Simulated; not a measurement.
Relaxing ytterbium (beta-Sn type)

Computed with an electronic-structure code, DFT, RPBE, plane waves (420 eV) with PAW, scalar-relativistic. (PAW data from PBE, frozen cores regenerated.)

k-point mesh 10×10×7, Fermi-Dirac smearing 0.1 eV, no spin polarisation. Cell and atoms relax.

Starting structure:

```yaml
crystal:
  lattice:
    - [-3.4112000727, 3.4112000727, 1.8625152397]
    - [3.4112000727, -3.4112000727, 1.8625152397]
    - [3.4112000727, 3.4112000727, -1.8625152397]
  atoms:
    - { symbol: Yb, position: [0.0, 0.0, 0.0] }
    - { symbol: Yb, position: [0.75, 0.25, 0.5] }
hamiltonian:
  xc: rpbe
  pseudopotentials:
    kind: paw
    paw:
      Yb: "pseudopotentials/Yb.paw"
basis:
  ecutwfc: 420
  fft_grid_basis: typed
kpoints:
  mp_grid: { grid: [10, 10, 7], shift: [0, 0, 0] }
magnetization:
  spin_polarized: false
scf:
  occupations: { method: fermi_dirac, width: 0.1 }
relax:
  max_steps: 60
  f_tol: 0.01
  cell: {}
```

Question: The pressure at the start is -0.7 GPa. By how much does the volume change?

Answer: From 43.35 to 40.33 Å³ per atom, -7.0 %. The final cell has a = 6.707 Å, c = 3.586 Å (c/a = 0.535).

Question: How much energy does the relaxation gain?

Answer: 9.1 meV per atom.

Path of the relaxation (the plane waves are chosen anew near the end, which can shift the energy a little):

| step | E − E(final) (meV/atom) | V (Å³/atom) | P (GPa) | max force (eV/Å) |
| --- | --- | --- | --- | --- |
| 0 | 9.05 | 43.346 | -0.71 | 0.000 |
| 1 | 4.07 | 42.447 | -0.52 | 0.000 |
| 2 | -0.64 | 40.165 | 0.04 | 0.001 |
| 3 | -0.68 | 40.332 | -0.01 | 0.005 |
| 4 | 0.00 | 40.332 | -0.03 | 0.005 |

The k-point mesh keeps fewer symmetry operations than the starting structure has, so the cell can leave it.

Timing: the RPBE relaxation behind this (2 atoms in its input) took 72 s of wall time on 2 threads of Arm Neoverse V1. The host was shared, and the program was a development build.
